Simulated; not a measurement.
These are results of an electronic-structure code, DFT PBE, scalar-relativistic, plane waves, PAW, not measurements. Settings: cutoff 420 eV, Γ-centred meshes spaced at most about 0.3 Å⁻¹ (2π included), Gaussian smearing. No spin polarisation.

These are static total energies at zero pressure.

**Question.** Order these relaxed structures of ZrTi3O8 by energy, lowest first, with the energy over the lowest of them.
A.

Space group I4/mmm (No. 139). a = 4.910 Å, b = 4.910 Å, c = 9.809 Å, α = 90.00°, β = 90.00°, γ = 90.00°
| atom | site | symmetry | x | y | z |
| --- | --- | --- | --- | --- | --- |
| Zr | 2b | 4/mmm | 0.5000 | 0.5000 | 0.0000 |
| Ti | 2a | 4/mmm | 0.0000 | 0.0000 | 0.0000 |
| Ti | 4d | -4m2 | 0.0000 | 0.5000 | 0.2500 |
| O | 16m | ..m | 0.7443 | 0.2557 | 0.3726 |

B.

Space group C2 (No. 5). a = 5.478 Å, b = 5.479 Å, c = 9.937 Å, α = 90.00°, β = 90.08°, γ = 90.00°
```tsv
atom	site	symmetry	x	y	z
Zr	2a	2	0.5000	0.1273	0.0000
Ti	4c	1	0.2343	0.8610	0.7357
Ti	2b	2	0.5000	0.6369	0.5000
O	4c	1	0.5012	0.1281	0.7778
O	4c	1	0.5008	0.6266	0.3009
O	4c	1	0.7503	0.8777	0.0617
O	4c	1	0.2483	0.8748	0.5380
```

C.

Space group P-4m2 (No. 115). a = 3.452 Å, b = 3.452 Å, c = 10.600 Å, α = 90.00°, β = 90.00°, γ = 90.00°
```
atom  site  symmetry       x       y       z
  Zr    1b      -4m2  0.5000  0.5000  0.0000
  Ti    2e      2mm. 0.0000  0.0000  0.7456
  Ti    1c      -4m2  0.5000  0.5000  0.5000
   O    2g      2mm. 0.0000  0.5000  0.8263
   O    2g      2mm. 0.0000  0.5000  0.3339
   O    2g      2mm. 0.0000  0.5000  0.0943
   O    2g      2mm. 0.0000  0.5000  0.5789
```

**Answer.** B (0 meV/atom), C (134 meV/atom), A (256 meV/atom). Counting O atoms around Ti and Zr (those within 1.25 times the shortest such distance or 1.15 times the sum of covalent radii; a plus sign parts nearer from farther groups): B has Zr 6, Ti 6; C has Zr 4+4, Ti 4+4; A has Zr 8, Ti 8. Origin: A and C, invented; B, invented, then shaken at random and relaxed again. Shaken at random and relaxed again, C falls into B, 134 meV/atom lower, so it is a saddle point or a shallow minimum.

Cells without such a test can be saddle points. Some types were kept out of the candidates beforehand, so the set may lack a known form.
